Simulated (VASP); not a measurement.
# Rh (an interface model) in VASP: notebook

The runs below take Rh (an interface model) through relaxation of cell and atoms, single point, with PBEsol.

All numbers are computed with VASP 6.6.1; they aren't measurements. Logs are shortened: lines on timing, memory, paths and dates and some standing lists are left out, and cuts for length are marked.

**1. The structure**

The cell holds a interface, 12 atoms: a = 2.672 Å, b = 2.672 Å, c = 26.181 Å, α = 90.00°, β = 90.00°, γ = 120.00°.

The cell was built by a generator and needn't be a form met in nature.

**2. Relaxation of cell and atoms, PBEsol**

Input file INCAR:

```
SYSTEM = Rh
  ALGO = Normal
  EDIFF = 1E-6
  EDIFFG = -0.01
  ENCUT = 520
  GGA = PS
  IBRION = 2
  ISIF = 3
  ISMEAR = 1
  KPAR = 4
  LASPH = .True.
  LATTICE_CONSTRAINTS = .FALSE. .FALSE. .TRUE.
  LCHARG = .False.
  LREAL = .False.
  LWAVE = .False.
  NELM = 120
  NSW = 90
  PREC = Accurate
  SIGMA = 0.1
```

Input file KPOINTS:

```
k-points
0
Gamma
  20 20 3
  0 0 0
```

Input file POSCAR:

```
Rh
1.0
    2.6720857800      0.0000000000      0.0000000000
   -1.3360428900      2.3140941900      0.0000000000
    0.0000000000      0.0000000000     26.1809829800
Rh
12
Direct
    0.0000000000      0.0000000000      0.0000000000
    0.3333330000      0.6666670000      0.0833333500
    0.6666670000      0.3333330000      0.1666666900
    0.0000000000      0.0000000000      0.2500000400
    0.3333330000      0.6666670000      0.3333333800
    0.6666670000      0.3333330000      0.4166667300
    0.0000000000      0.0000000000      0.5000000800
    0.6666670000      0.3333330000      0.5833334200
    0.3333330000      0.6666670000      0.6666667700
    0.0000000000      0.0000000000      0.7500001100
    0.6666670000      0.3333330000      0.8333334600
    0.3333330000      0.6666670000      0.9166668100
```

Potentials or basis: VASP PAW PBE potentials, release 64 (Rh_pv).

The run is started by

```bash
> cat potpaw_PBE.64/Rh_pv/POTCAR > POTCAR
> mpirun -np 4 vasp_std > vasp.out
```

OUTCAR:

```text
SYSTEM = Rh
   EDIFF = 1E-6
   EDIFFG = -0.01
   ENCUT = 520
   GGA = PS
   IBRION = 2
   ISIF = 3
   ISMEAR = 1
   LASPH = .True.
   LREAL = .False.
   NELM = 120
   NSW = 90
   PREC = Accurate

 ion  position               nearest neighbor table
   1  0.000  0.000  0.000-  12 2.67  12 2.67  12 2.67   2 2.67   2 2.67   2 2.67
   2  0.333  0.667  0.083-   3 2.67   3 2.67   1 2.67   1 2.67   1 2.67   3 2.67
   3  0.667  0.333  0.167-   2 2.67   2 2.67   4 2.67   4 2.67   4 2.67   2 2.67
   4  0.000  0.000  0.250-   5 2.67   3 2.67   5 2.67   5 2.67   3 2.67   3 2.67
   5  0.333  0.667  0.333-   4 2.67   6 2.67   6 2.67   4 2.67   4 2.67   6 2.67
   6  0.667  0.333  0.417-   7 2.67   5 2.67   5 2.67   7 2.67   7 2.67   5 2.67
   7  0.000  0.000  0.500-   8 2.67   6 2.67   8 2.67   8 2.67   6 2.67   6 2.67
   8  0.667  0.333  0.583-   7 2.67   9 2.67   9 2.67   7 2.67   7 2.67   9 2.67
   9  0.333  0.667  0.667-  10 2.67   8 2.67   8 2.67  10 2.67  10 2.67   8 2.67
  10  0.000  0.000  0.750-   9 2.67  11 2.67   9 2.67   9 2.67  11 2.67  11 2.67
  11  0.667  0.333  0.833-  10 2.67  12 2.67  12 2.67  10 2.67  10 2.67  12 2.67
  12  0.333  0.667  0.917-   1 2.67   1 2.67   1 2.67  11 2.67  11 2.67  11 2.67

  LATTYP: Found a hexagonal cell.
 ALAT       =     2.6720857800
 C/A-ratio  =     9.7979575266

  Lattice vectors:

 A1 = (   2.6720857800,   0.0000000000,   0.0000000000)
 A2 = (  -1.3360428900,   2.3140941900,   0.0000000000)
 A3 = (   0.0000000000,   0.0000000000,  26.1809829800)

Analysis of symmetry for initial positions (statically):
=====================================================================
 Subroutine PRICEL returns:
 Original cell was already a primitive cell.

 Routine SETGRP: Setting up the symmetry group for a
 hexagonal supercell.

 Subroutine GETGRP returns: Found 24 space group operations
 (whereof 12 operations were pure point group operations)
 out of a pool of 24 trial point group operations.

The static configuration has the point symmetry D_3h.
 The point group associated with its full space group is D_6h.

Analysis of symmetry for dynamics (positions and initial velocities):
=====================================================================
 Subroutine PRICEL returns:
 Original cell was already a primitive cell.

 Routine SETGRP: Setting up the symmetry group for a
 hexagonal supercell.

 Subroutine GETGRP returns: Found 24 space group operations
 (whereof 12 operations were pure point group operations)
 out of a pool of 24 trial point group operations.

The dynamic configuration has the point symmetry D_3h.
 The point group associated with its full space group is D_6h.

 Subroutine INISYM returns: Found 24 space group operations
 (whereof 12 operations are pure point group operations),
 and found     1 'primitive' translations

----------------------------------------------------------------------------------------

                                     Primitive cell

  volume of cell :     161.8890

  direct lattice vectors                    reciprocal lattice vectors
     2.672085780  0.000000000  0.000000000     0.374239483  0.216067264  0.000000000
    -1.336042890  2.314094190  0.000000000     0.000000000  0.432134528  0.000000000
     0.000000000  0.000000000 26.180982980     0.000000000  0.000000000  0.038195663

  length of vectors
     2.672085780  2.672085800 26.180982980     0.432134531  0.432134528  0.038195663

  position of ions in fractional coordinates (direct lattice)
     0.000000000  0.000000000  0.000000000
     0.333333000  0.666667000  0.083333350
     0.666667000  0.333333000  0.166666690
     0.000000000  0.000000000  0.250000040
     0.333333000  0.666667000  0.333333380
     0.666667000  0.333333000  0.416666730
     0.000000000  0.000000000  0.500000080
     0.666667000  0.333333000  0.583333420
     0.333333000  0.666667000  0.666666770
     0.000000000  0.000000000  0.750000110
     0.666667000  0.333333000  0.833333460
     0.333333000  0.666667000  0.916666810

  ion indices of the primitive-cell ions
   primitive index   ion index
                 1           1
                 2           2
                 3           3
                 4           4
                 5           5
                 6           6
                 7           7
                 8           8
                 9           9
                10          10
                11          11
                12          12

----------------------------------------------------------------------------------------

 KPOINTS: k-points

Automatic generation of k-mesh.
 Grid dimensions read from file:
 generate k-points for:   20   20    3

 Generating k-lattice:

  Cartesian coordinates                     Fractional coordinates (reciprocal lattice)
     0.018711974  0.010803363  0.000000000     0.050000000  0.000000000  0.000000000
     0.000000000  0.021606726  0.000000000     0.000000000  0.050000000  0.000000000
     0.000000000  0.000000000  0.012731888     0.000000000  0.000000000  0.333333333

  Length of vectors
     0.021606727  0.021606726  0.012731888

  Shift w.r.t. Gamma in fractional coordinates (k-lattice)
     0.000000000  0.000000000  0.000000000

 Subroutine IBZKPT returns following result:
 ===========================================

 Found     88 irreducible k-points:

 Following reciprocal coordinates:
            Coordinates               Weight
  0.000000  0.000000  0.000000      1.000000
  0.050000  0.000000  0.000000      6.000000
  0.100000  0.000000  0.000000      6.000000
  0.150000  0.000000  0.000000      6.000000
  0.200000  0.000000  0.000000      6.000000
  0.250000 -0.000000  0.000000      6.000000
[... 16 lines left out ...]
  0.200000  0.100000  0.000000     12.000000
  0.250000  0.100000  0.000000     12.000000
 [... further k-points ...]
   k-points           NKPTS =     88   k-points in BZ     NKDIM =     88   number of bands    NBANDS=    108
   number of dos      NEDOS =    301   number of ions     NIONS =     12
   total plane-waves  NPLWV =  78400
   dimension x,y,z NGX =    20 NGY =   20 NGZ =  196
   dimension x,y,z NGXF=    40 NGYF=   40 NGZF=  392
   ions per type =              12
   NGX,Y,Z   is equivalent  to a cutoff of  12.44, 12.44, 12.45 a.u.
   NGXF,Y,Z  is equivalent  to a cutoff of  24.89, 24.89, 24.89 a.u.
 SYSTEM =  Rh
   PREC   = accura    normal or accurate (medium, high low for compatibility)
   ISTART =      0    job   : 0-new  1-cont  2-samecut
   ICHARG =      2    charge: 1-file 2-atom 10-const
   ISPIN  =      1    spin polarized calculation?
   LNONCOLLINEAR =      F non collinear calculations
   LSORBIT =      F    spin-orbit coupling
   LASPH  =      T    aspherical Exc in radial PAW
   ENCUT  =  520.0 eV  38.22 Ry    6.18 a.u.   4.97  4.97 48.68*2*pi/ulx,y,z
   NELM   =    120;   NELMIN=  2; NELMDL= -5     # of ELM steps
   EDIFF  = 0.1E-05   stopping-criterion for ELM
   LREAL  =      F    real-space projection
   EDIFFG = -.1E-01   stopping-criterion for IOM
   NSW    =     90    number of steps for IOM
   IBRION =      2    ionic relax: 0-MD 1-quasi-New 2-CG
   NFREE  =      1    steps in history (QN), initial steepest desc. (CG)
   ISIF   =      3    stress and relaxation
   ISYM   =      2    0-nonsym 1-usesym 2-fastsym
   POTIM  = 0.5000    time-step for ionic-motion
   TEBEG  =    0.0;   TEEND  =   0.0 temperature during run
   PSTRESS=    0.0 pullay stress
   NELECT =     180.0000    total number of electrons
   NUPDOWN=      -1.0000    fix difference up-down
   EMIN   =  10.00;   EMAX   =-10.00  energy-range for DOS
   EFERMI =   0.00;   METHOD = LEGACY
   ISMEAR =     1;   SIGMA  =   0.10  broadening in eV -4-tet -1-fermi 0-gaus
   EFERMI_NEDOS =   21; number of points for ismear=-14 and -15
   IALGO  =     38    algorithm
   IMIX   =      4    mixing-type and parameters
     AMIX     =   0.40;   BMIX     =  1.00
     AMIX_MAG =   1.60;   BMIX_MAG =  1.00
  volume/ion in A,a.u.               =      13.49        91.04
  Fermi-wavevector in a.u.,A,eV,Ry     =   1.696003  3.204980 39.136140  2.876425
  Thomas-Fermi vector in A             =   2.776944
   LORBIT       =      0    0 simple, 1 ext, 2 COOP (PROOUT), +10 PAW based schemes
   GGA     = PS    functional components
   LHFCALC =     F    Hartree Fock is set to
   AEXX    =    0.0000 exact exchange contribution
   IVDW    =     0    specifies the selected vdW correction
   LEPSILON=     F    determine dielectric tensor
   LRPA    =     F    only Hartree local field effects (RPA)
 conjugate gradient relaxation of ions
 non-spin polarized calculation
 Methfessel and Paxton  Order N= 1 SIGMA  =   0.10
  energy-cutoff  :      520.00
  volume of cell :      161.89
 maximum number of plane-waves:      4429
 NGX is ok and might be reduce to    20
   NGX =  9   NGY =  9   NGZ = 97

--------------------------------------- Ionic step        1  -------------------------------------------

 number of electron     180.0000025 magnetization

 Free energy of the ion-electron system (eV)
  ---------------------------------------------------
  ext. energy  EPLUGINS =         0.00000000
  ---------------------------------------------------
  free energy    TOTEN  =       -97.57465964 eV

  energy without entropy =      -97.57158774  energy(sigma->0) =      -97.57363567

------------------------ aborting loop because EDIFF is reached ----------------------------------------

  FORCE on cell =-STRESS in cart. coord.  units (eV):
  Direction    XX          YY          ZZ          XY          YZ          ZX
  --------------------------------------------------------------------------------------
  -------------------------------------------------------------------------------------
  Total        0.2734376      0.2734376      0.3328149      0.0000000      0.0000000      0.0000000
  in kB        2.7061469      2.7061469      3.2937907      0.0000000      0.0000000      0.0000000
  external PRESSURE =       2.9020282 kB  Pullay stress =       0.0000000 kB
[... 215 lines left out ...]
  energy  without entropy=      -97.5730585022  energy(sigma->0) =      -97.57497979

--------------------------------------- Ionic step        6  -------------------------------------------

 number of electron     180.0000019 magnetization

 Free energy of the ion-electron system (eV)
  ---------------------------------------------------
  ext. energy  EPLUGINS =         0.00000000
  ---------------------------------------------------
  free energy    TOTEN  =       -97.57596928 eV

  energy without entropy =      -97.57310188  energy(sigma->0) =      -97.57501348

 E-fermi :  12.1054     XC(G=0): -14.3362

 val. band max:       12.1052055592   @ k =   0.2000   0.1000   0.0000
 cond. band min:      12.1062924057   @ k =   0.3500   0.0500   0.3333
 fundamental gap:      0.0010868465
 Fermi energy:        12.1053528726

 k-point     1 :       0.0000    0.0000    0.0000
  band No.  band energies     occupation
      1     -35.0541      2.00000
      2     -35.0041      2.00000
      3     -35.0031      2.00000
      4     -34.8756      2.00000
      5     -34.8514      2.00000
      6     -34.6699      2.00000
[... 2509 lines left out ...]
    101      12.7045     -0.00000
    102      13.6091     -0.00000

 [... further k-points ...]

 [bands above 102 left out]

------------------------ aborting loop because EDIFF is reached ----------------------------------------

  FORCE on cell =-STRESS in cart. coord.  units (eV):
  Direction    XX          YY          ZZ          XY          YZ          ZX
  --------------------------------------------------------------------------------------
  -------------------------------------------------------------------------------------
  Total        0.1685973      0.1685973      0.0047733      0.0000000      0.0000000      0.0000000
  in kB        1.6674915      1.6674915      0.0472093      0.0000000      0.0000000      0.0000000
  external PRESSURE =       1.1273974 kB  Pullay stress =       0.0000000 kB
[... 27 lines left out ...]
  FREE ENERGIE OF THE ION-ELECTRON SYSTEM (eV)
  ---------------------------------------------------
  free  energy   TOTEN  =       -97.5759692754 eV

  energy  without entropy=      -97.5731018789  energy(sigma->0) =      -97.57501348

 reached required accuracy - stopping structural energy minimisation
```

Run time: 16 min. Hardware: 4 MPI ranks of Intel Xeon 6975P-C (Granite Rapids), shared host; peak memory 0.97 GiB.

Results:

```
Free energy                            : -97.5760 eV
Relaxed volume                         : 13.50 Å³/atom
Relaxed cell                           : a = 2.672 Å, b = 2.672 Å, c = 26.198 Å, α = 90.00°, β = 90.00°, γ = 120.00°
Space group after relaxing (to 0.05 Å) : P6_3/mmc (No. 194)
Energy gained by relaxing              : 0.1 meV/atom
Ionic steps                            : 6
Pressure after relaxing                : 0.1 GPa
Largest force after relaxing           : 0.008 eV/Å
Band gap on the k mesh                 : none (metal or under the smearing width)
```

Forces in eV/Å, atoms in the order of the input:
```
Rh   0.000  0.000  0.000
Rh   0.000  0.000  0.002
Rh   0.000  0.000  0.008
Rh   0.000  0.000  0.000
Rh   0.000  0.000 -0.008
Rh   0.000  0.000 -0.002
Rh   0.000  0.000  0.000
Rh   0.000  0.000  0.002
Rh   0.000  0.000  0.008
Rh   0.000  0.000  0.000
Rh   0.000  0.000 -0.008
Rh   0.000  0.000 -0.002
```

Step by step:
| step | energy change (eV) | largest force (eV/Å) | pressure (GPa) | volume (Å³) |
| --- | --- | --- | --- | --- |
| 1 | 0.0000 | 0.0924 | 0.29 | 161.89 |
| 2 | -0.0011 | 0.0152 | -0.09 | 162.11 |
| 3 | -0.0011 | 0.0262 | -0.05 | 162.08 |
| 4 | -0.0012 | 0.0214 | 0.25 | 161.92 |
| 5 | -0.0013 | 0.0129 | 0.14 | 161.99 |
| 6 | -0.0013 | 0.0081 | 0.11 | 161.99 |

Final structure:
```yaml
crystal:
  lattice:
    - [2.67209, 0.00000, 0.00000]
    - [-1.33604, 2.31409, 0.00000]
    - [0.00000, 0.00000, 26.19789]
  atoms:
    - { symbol: Rh, position: [0.00000, 0.00000, 0.00000] }
    - { symbol: Rh, position: [0.33333, 0.66667, 0.08355] }
    - { symbol: Rh, position: [0.66667, 0.33333, 0.16660] }
    - { symbol: Rh, position: [0.00000, 0.00000, 0.25000] }
    - { symbol: Rh, position: [0.33333, 0.66667, 0.33340] }
    - { symbol: Rh, position: [0.66667, 0.33333, 0.41645] }
    - { symbol: Rh, position: [0.00000, 0.00000, 0.50000] }
    - { symbol: Rh, position: [0.66667, 0.33333, 0.58355] }
    - { symbol: Rh, position: [0.33333, 0.66667, 0.66660] }
    - { symbol: Rh, position: [0.00000, 0.00000, 0.75000] }
    - { symbol: Rh, position: [0.66667, 0.33333, 0.83340] }
    - { symbol: Rh, position: [0.33333, 0.66667, 0.91645] }
```

Caveat: the PAW data sets were made with another functional, which shifts forces and pressure a little.

**3. Single point, PBEsol**

Input file INCAR:

```
SYSTEM = Rh
PREC = Accurate
ENCUT = 520
EDIFF = 1E-6
ISMEAR = 1
SIGMA = 0.1
LREAL = .False.
LASPH = .True.
NELM = 80
ALGO = Normal
ISIF = 2
LWAVE = .False.
LCHARG = .True.
GGA = PS
LVHAR = .True.
KPAR = 4
```

Input file KPOINTS:

```
regular mesh
0
Gamma
  20 20 3
  0 0 0
```

Input file POSCAR:

```
Rh                                      
1.0
    2.6720857800      0.0000000000      0.0000000000
   -1.3360428900      2.3140941900      0.0000000000
    0.0000000000      0.0000000000     26.1978869645
  Rh            
    12
Direct
     1.0000000000000000    0.0000000000000000    1.0000000000000000
     0.3333330000000032    0.6666669999999968    0.0835459385987626
     0.6666669999999968    0.3333330000000032    0.1665990757766925
     0.0000000000000000    1.0000000000000000    0.2500000400000033
     0.3333330000000032    0.6666669999999968    0.3334009942233063
     0.6666669999999968    0.3333330000000032    0.4164541414012369
     0.0000000000000000    0.0000000000000000    0.5000000799999995
     0.6666669999999968    0.3333330000000032    0.5835460085987684
     0.3333330000000032    0.6666669999999968    0.6665991557766922
     0.0000000000000000    1.0000000000000000    0.7500001100000020
     0.6666669999999968    0.3333330000000032    0.8334010742233056
     0.3333330000000032    0.6666669999999968    0.9164542214012364
```

Potentials or basis: VASP PAW PBE potentials, release 64 (Rh_pv).

The run is started by

```bash
> cat potpaw_PBE.64/Rh_pv/POTCAR > POTCAR
> mpirun -np 4 vasp_std > vasp.out
```

It took 4.5 min on 4 MPI ranks of Intel Xeon 6975P-C (Granite Rapids), shared host; peak memory 0.94 GiB.

The run converged. Its results:

```
Free energy            : -97.5760 eV
Pressure               : 0.1 GPa
Largest force          : 0.008 eV/Å
Band gap on the k mesh : none (metal or under the smearing width)
```

Forces in eV/Å, atoms in the order of the input:
```
Rh   0.000  0.000  0.000
Rh   0.000  0.000  0.002
Rh   0.000  0.000  0.008
Rh   0.000  0.000  0.000
Rh   0.000  0.000 -0.008
Rh   0.000  0.000 -0.002
Rh   0.000  0.000  0.000
Rh   0.000  0.000  0.002
Rh   0.000  0.000  0.008
Rh   0.000  0.000  0.000
Rh   0.000  0.000 -0.008
Rh   0.000  0.000 -0.002
```

Stress tensor (GPa, compression positive):
```
 0.15  0.00  0.00
 0.00  0.15  0.00
 0.00  0.00 -0.01
```

Levels at points of the mesh, in eV from the Fermi level:
```csv
k point,band 85,band 86,band 87,band 88,band 89,band 90,band 91,band 92
"(0.00, 0.00, 0.00)",-1.29,-1.07,-1.07,-1.05,-1.05,-1.00,-1.00,-0.86
"(0.50, 0.00, 0.00)",0.62,0.65,0.66,0.71,0.72,0.73,0.79,0.83
```

Caveat: the PAW data sets were made with another functional, which shifts forces and pressure a little.
